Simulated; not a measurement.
## Polymorphs of Ga2GeO5

Method: DFT PBE, scalar-relativistic, plane waves, PAW. All cells share a 420 eV cutoff and Γ-centred k meshes spaced at most about 0.3 Å⁻¹ (2π included). No spin polarisation.

Energies over the elements count from the elements' standard structures at the same level (O₂ as a molecule), with no fitted energy shifts.

Temperature and zero-point effects are left out. The comparison covers the computed candidates alone. Kohn–Sham gaps at this level usually fall short of measured ones.

Invented guesses were relaxed alike, and ends that match in structure were merged. ΔE counts from the first row. Coordination counts O atoms around Ga and Ge (those within 1.25 times the shortest such distance or 1.15 times the sum of covalent radii; a plus sign parts nearer from farther groups; a slash parts the counts of unlike sites).

```
#                         reached from  type and space group  atoms  Å³/atom      coordination  ΔE (meV/atom)  gap on mesh (eV)
1  a cell proposed by chemical analogy       Pmc2_1 (No. 26)     16     12.5    Ga 4/5+1, Ge 4              0              1.96
2  a cell proposed by chemical analogy       Pmc2_1 (No. 26)     16     12.5    Ga 4/5+1, Ge 4              2              1.94
3  a cell proposed by chemical analogy         Cmcm (No. 63)     16     11.2      Ga 4+2, Ge 6              7              2.39
4  a cell proposed by chemical analogy         P2/m (No. 10)     16     12.6  Ga 4/4+2/6, Ge 4             49              0.11
```

The first two are tied within the noise. The first: Space group Pmc2_1 (No. 26), orthorhombic, a = 3.061 Å, b = 7.878 Å, c = 8.263 Å. Around Ga on its first site lie 4 O at 1.83–1.87 Å; Ga on its second site is surrounded by 5 O at 1.95–2.02 Å and 1 O at 2.22 Å; around Ge lie 4 O at 1.71–1.83 Å; O on its first site has 1 Ge at 1.71 Å and 1 Ga at 1.83 Å; O on its second site is surrounded by 1 Ge at 1.78 Å and 2 Ga at 2.02 Å; 3 more sites not described. Its energy over the elements is −1.702 eV/atom. Whether it is stable depends on the other phases of the system, which aren't compared here. An observed structure of this formula, if there is one, may be missing.

```
CELL_PARAMETERS angstrom
3.06078 0.00000 0.00000
0.00000 7.87786 0.00000
0.00000 0.00000 8.26296
ATOMIC_POSITIONS crystal
Ga 0.50000 0.59685 0.66044
Ga 0.00000 0.25252 0.49457
Ga 0.50000 0.40315 0.16044
Ga 0.00000 0.74748 0.99457
Ge 0.50000 0.89097 0.34648
Ge 0.50000 0.10903 0.84648
O 0.50000 0.71852 0.47127
O 0.50000 0.09573 0.43666
O 0.50000 0.37351 0.58512
O 0.00000 0.63948 0.78008
O 0.00000 0.89236 0.22538
O 0.50000 0.28148 0.97127
O 0.50000 0.62649 0.08512
O 0.50000 0.90427 0.93666
O 0.00000 0.10763 0.72538
O 0.00000 0.36052 0.28008
```

The second: Space group Pmc2_1 (No. 26), orthorhombic, a = 3.061 Å, b = 8.215 Å, c = 7.960 Å. Ga on its first site has 4 O at 1.83–1.86 Å; Ga on its second site has 5 O at 1.95–2.03 Å and 1 O at 2.23 Å; around Ge lie 4 O at 1.70–1.83 Å; around O on its first site lie 1 Ge at 1.70 Å and 1 Ga at 1.83 Å; 4 more sites not described. Counting O atoms around Ga and Ge, the first and the second both have Ga 4/5+1, Ge 4. Cells relaxed within their symmetry can be saddle points.
